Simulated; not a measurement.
The computed numbers are results of PBEsol, scalar-relativistic (no spin polarisation) in a plane-wave PAW code at 600 eV, Γ-centred 12×12×12 mesh, 0.05 eV Gaussian smearing; PAW files: the program's generated set soft_2.

A compound XC2 has these computed properties.

```json
{
  "Space group": "I4/mmm (No. 139)",
  "Conventional cell": "a = 4.036 Å, b = 4.036 Å, c = 6.751 Å, α = 90.00°, β = 90.00°, γ = 90.00°",
  "Volume": "18.33 Å³/atom",
  "Band gap": "zero (metallic)",
  "Density of states at the Fermi level": "0.32 states/(eV·atom)",
  "f electrons (orthogonalised atomic orbitals)": "X 0.48",
  "Formation energy from the elements (0 K, uncorrected)": "-0.05 eV/atom"
}
```

Sites: X on 2a, C on 4e.

Question: Which element is X?
A. Ac
B. Pa
C. Th
D. Fr

Answer: A. X is Ac, so the compound is AcC2.

The cell came from substitution into a structure type; whether the compound takes it is for experiment to say.

No spin–orbit coupling, a notable omission for heavy elements. The cell is a metal with an odd number of electrons, and spin polarisation wasn't tried.

Time and hardware: a run of the PBEsol single point behind this (3 atoms in its input) needed 24 s of wall time on 4 threads of Intel Xeon Platinum 8259CL (Skylake/Cascade Lake), with a peak memory of 1.1 GiB. The host was shared, so the time is rough. The program was a development build.
